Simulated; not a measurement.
Which arrangement of a defect in cubic perovskite CaTiO3 is lowest?

Calculated with an electronic-structure code (density functional theory, PAW, plane waves); no spin–orbit coupling unless a column names it. Supercell Ca8Sb2Ti6O24, charge 0, a = 7.683 Å, b = 7.683 Å, c = 7.683 Å, α = 90.00°, β = 90.00°, γ = 90.00°, the single k point (¼, ¼, ¼) without its symmetry partners. All starts hold the same atoms, so total energies compare directly. Each was relaxed with PBEsol in a fixed cell; other functionals are single points on PBEsol atoms.

Starts (places in fractions of the cell):
- start 1: Sb started on a Ti site and Sb started on a Ti site, 5.43 Å apart on the ideal sites at (0.250, 0.250, 0.250; 0.250, 0.750, 0.750)
- start 2: Sb started on a Ti site and Sb started on a Ti site, 3.84 Å apart on the ideal sites at (0.250, 0.250, 0.250; 0.250, 0.250, 0.750)
- start 3: Sb started on a Ti site and Sb started on a Ti site, 6.65 Å apart on the ideal sites at (0.250, 0.250, 0.250; 0.750, 0.750, 0.750)

Task: Which start is likely to end lowest, and by about how much?

Result: PBEsol: start 2, by 0.18 eV over the next; HSE06: start 2, by 0.14 eV over the next.

```
  start  PBEsol energy above the lowest (eV)  HSE06 energy above the lowest (eV)  moment (μB; PBEsol, HSE06)    nearest atoms at the end (Å)
start 1                                 0.18                                0.14                 0 (no spin)  O 2.08, O 2.10, O 2.11, O 2.18
start 2                                 0.00                                0.00                 0 (no spin)  O 2.08, O 2.13, O 2.14, O 2.17
start 3                                 0.34                                0.29                 0 (no spin)  O 2.07, O 2.08, O 2.09, O 2.18
```

The functionals agree on the lowest. By HSE06 the Boltzmann weight of the second against the lowest is about 0.2 at 1000 K, before site counts and vibrations. In start 2 the two lie half a cell apart, so each meets a partner on both sides. By HSE06, against the pair started farthest apart (start 3), the nearest (start 2) lies 0.29 eV lower; the far pair isn't yet free of its partner and images.

Nearest atoms count from the first placed atom, else from the first vacant site. Each end is a point of small forces, not tested as a minimum, and a lower structure may exist that no start reached. The ideal cubic host may itself distort, and open points of one kind can be equal by symmetry.

Wall time of the runs with 40 atoms in the input: PBEsol relaxation (3 runs), 50 s to 2.2 min each; HSE06 single point (3 runs), 53 s to 2.3 min each. They ran on 8 threads of various AMD EPYC and Intel Xeon processors. Launch command: `dft run in.yaml --threads 8 --pin off --max-ram 13300MiB --runs-dir r --events-out ev --progress --plain`. This isn't a like-for-like benchmark. The machines were shared with other jobs. The program was a development build.
